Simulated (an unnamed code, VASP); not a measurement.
**One calculation of C, two programs**

```
CELL_PARAMETERS angstrom
-1.23094 1.23094 1.87269
1.23094 -1.23094 1.87269
1.23094 1.23094 -1.87269
ATOMIC_POSITIONS crystal
C 0.00000 0.00000 0.00000
```

Alike in both runs: task relaxation of cell and atoms; functional PBE; k mesh 10 × 10 × 10; occupations gaussian, width 0.1 eV; no spin polarisation.

|  | VASP | unnamed code |
| --- | --- | --- |
| version | VASP 6.6.1 | unnamed code |
| potentials or method | VASP PAW PBE potentials, release 64 (C) | scalar-relativistic, plane waves, PAW |
| plane-wave cutoff (eV) | 600 | 420 |
| valence electrons in the cell | 4 | 4 |

```csv
,VASP,unnamed code,unnamed code less VASP
"gap on the k mesh at the Fermi level, each at its own relaxed structure (eV)",none,none,-
relaxed volume (Å³/atom),7.48,9.73,+2.251
relaxed cell length with the largest relative difference (Å),3.094,3.902,+0.8087
energy change over the relaxation (meV/atom),-2432,-2546,-113.1
```

A gap of «none» marks a metal or a gap that the smearing closes. One of these differences is far larger than is usual between the two programs; its cause wasn't traced.

Caveats: the k mesh is coarse (spacing up to 0.36 Å⁻¹), so the values aren't converged; the volume moved by over 15 % (VASP).
